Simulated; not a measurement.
**C started on an Al site next to C started on an Al site in wurtzite AlN, 96 atoms, charge +1**

All numbers come from an electronic-structure code (PAW, plane waves, no spin–orbit coupling) at the single k point (¼, ¼, ¼) without its symmetry partners. The atoms were relaxed with PBEsol in a fixed cell; other functionals are single points on those atoms unless said otherwise. The valence top and gap of the host come from its small cell on a dense mesh, with the band extrema sought between the mesh points, lined up by the mean potential, PBEsol gap 4.09 eV, HSE06 gap 5.54 eV. The charge correction uses an assumed dielectric constant of 8.5.

Relaxed structure:

```
Al C N
1.0
     9.34145    0.00000    0.00000
     0.00000   10.78657    0.00000
     0.00000    0.00000    9.96706
Al C N
46 2 48
Direct
  0.15727 0.08010 0.25054
  0.16770 0.08438 0.74771
  0.99383 0.32731 0.25021
  0.00428 0.33349 0.74857
  0.49511 0.09198 0.24959
  0.49859 0.08536 0.74969
  0.34020 0.33618 0.73624
  0.17592 0.57637 0.24939
  0.17042 0.58154 0.74974
  0.00123 0.83036 0.24917
  0.00152 0.83360 0.75032
  0.82738 0.08300 0.25002
  0.83249 0.08382 0.74990
  0.65807 0.34036 0.25091
  0.67271 0.33471 0.74557
  0.50467 0.57384 0.25126
  0.50583 0.58671 0.74549
  0.33488 0.83146 0.25017
  0.33500 0.83269 0.75018
  0.83550 0.58340 0.24880
  0.83710 0.58503 0.75189
  0.66455 0.83542 0.24953
  0.66810 0.83528 0.75101
  0.99510 0.16464 0.50042
  0.99921 0.16621 0.99822
  0.32682 0.16172 0.49197
  0.33189 0.17519 0.99629
  0.15989 0.41452 0.49165
  0.17574 0.41138 0.99664
  0.00367 0.66599 0.49955
  0.00384 0.66533 0.00013
  0.65763 0.17257 0.50144
  0.66588 0.17019 0.99981
  0.50470 0.41856 0.00028
  0.33816 0.65763 0.50143
  0.33859 0.66464 0.99995
  0.16715 0.91107 0.50046
  0.16869 0.91680 0.99857
  0.83187 0.42118 0.50183
  0.83464 0.41703 0.99932
  0.67328 0.66682 0.50078
  0.66751 0.66671 0.00131
  0.49948 0.91649 0.49998
  0.49942 0.91861 0.00013
  0.83181 0.91764 0.49935
  0.83385 0.91673 0.00057
  0.27587 0.30415 0.26240
  0.53661 0.43531 0.51409
  0.99453 0.16347 0.18949
  0.99981 0.16679 0.69088
  0.31728 0.18974 0.19428
  0.33368 0.16967 0.68188
  0.18332 0.39318 0.19447
  0.17144 0.41561 0.68162
  0.00756 0.66090 0.19101
  0.00476 0.66633 0.69125
  0.66326 0.17167 0.19310
  0.66538 0.16802 0.69046
  0.50803 0.42085 0.18149
  0.51222 0.42253 0.66035
  0.33966 0.66353 0.19323
  0.33612 0.66550 0.69045
  0.16852 0.91588 0.19007
  0.16880 0.91664 0.69130
  0.83508 0.41591 0.19158
  0.83857 0.41885 0.69086
  0.66736 0.66861 0.19382
  0.67220 0.66928 0.69014
  0.49651 0.92345 0.19148
  0.50058 0.91850 0.69139
  0.83369 0.91591 0.19194
  0.83485 0.91755 0.69053
  0.15991 0.07647 0.44013
  0.16878 0.08507 0.94017
  0.99010 0.33118 0.43979
  0.00431 0.33396 0.94073
  0.49590 0.08475 0.43858
  0.49690 0.08675 0.94312
  0.28926 0.31081 0.39424
  0.34154 0.33680 0.92650
  0.17007 0.57986 0.43836
  0.17072 0.57943 0.94324
  0.99897 0.83198 0.44036
  0.00136 0.83304 0.94174
  0.82478 0.08710 0.44132
  0.83157 0.08386 0.94108
  0.64560 0.35260 0.45313
  0.66929 0.33459 0.93415
  0.51116 0.55897 0.45339
  0.50359 0.58356 0.93407
  0.33645 0.82618 0.44162
  0.33469 0.83198 0.94137
  0.83735 0.58447 0.43984
  0.83568 0.58430 0.94249
  0.66478 0.83271 0.44064
  0.66643 0.83445 0.94222
```

Chemical potentials μ are those of reference phases of the elements at zero temperature by the same functional (the usual solids, diamond for C, grey Sn, and the molecules H2, N2, O2, F2, Cl2, Br2 and S8).

```csv
functional,E(defect) − E(host) − Σ nμ + q·E_VBM (eV),monopole (eV),alignment (eV),formation energy at E_F = VBM (eV),moment (μB),"wall time, shared host"
PBEsol,10.10,0.24,-0.14,10.20,1.0,37 s on NVIDIA H100 (relaxation)
```

Q: Estimate the formation energy and moment that HSE06 gives on these atoms.

A: 10.52 eV at E_F = VBM (10.42 eV before the monopole term 0.24 eV and the alignment -0.14 eV), moment 1.0 μB.

HSE06 one-electron levels near the gap (the ten most localised at most), from the host's valence top, not corrected for the charge's images:

```
level (eV)  spin  filling  atoms sharing it  element of the atom with most weight
     -0.22  down     1.00              40.4                                spread
     -0.22    up     1.00              41.5                                spread
     -0.18  down     1.00              17.7                                     N
     -0.18    up     1.00              18.2                                     N
      0.81    up     1.00               2.5                                     N
      0.82  down     1.00               2.5                                     N
      2.67    up     1.00               4.4                                     C
      5.07  down     0.00              10.0                                     C
      5.26    up     0.00               7.3                                     C
      5.70  down     0.00              12.5                                     C
```

All elements are taken at their own reference at once; growth conditions shift these energies, within the limits that competing phases set.

One k point and a cell of this size can leave errors of several tenths of an eV in such numbers.
